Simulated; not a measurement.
An input (plane waves, PAW) for YSi (CrB-type structure) that has something wrong with it:

```yaml
crystal:
  lattice:
    - [2.1408192756, -5.2860695022, 0.0]
    - [2.1408192756, 5.2860695022, 0.0]
    - [0.0, 0.0, 3.8331401313]
  atoms:
    - { symbol: "Y", position: [0.859393591, 0.140606409, 0.25] }
    - { symbol: "Y", position: [0.140606409, 0.859393591, 0.75] }
    - { symbol: Si, position: [0.5759420403, 0.4240579597, 0.25] }
    - { symbol: Si, position: [0.4240579597, 0.5759420403, 0.75] }
basis:
  ecutwfc: 420
  ecutrho_ratio: 4
kpoints:
  mp_grid: { grid: [10, 10, 8] }
hamiltonian:
  xc: pbe
scf:
  occupations: { method: gaussian, width: 0.05 }
  mixing: { algorithm: broyden, beta: 1.5, ndim: 1, preconditioner: none }
  max_iter: 60
output:
  forces: true
  stress: true
```

Launched as:
```sh
dft run input.yaml --threads 2 --pin off --max-ram 2662MiB --backend cpu --events-out ev --progress --plain --runs-dir out
```

Problem. What is wrong with it?

Solution. Mixing far too strong. Against the sound input: scf.mixing: {"algorithm": "broyden", "beta": 1.5, "ndim": 1, "preconditioner": "none"} (the cap on iterations is only a precaution).

What the program printed:

```
Error: invalid value for `scf.mixing.beta`: must be finite and in (0, 1]; got 1.5
```

The input was refused before any iteration. Cost: 0.02 s on 2 threads of Arm Neoverse V2, on a shared host, peak memory 0.031 GiB. The run before the change (PBE, 420 eV, 10×10×8 mesh) gave:

| run | P (GPa) | gap on the mesh (eV) | cell moment (μB) | largest force component (eV/Å) |
| --- | --- | --- | --- | --- |
| sound | 0.0 | metal | – | 0.000 |

The cell came from substitution into a structure type; whether the compound takes it is for experiment to say.
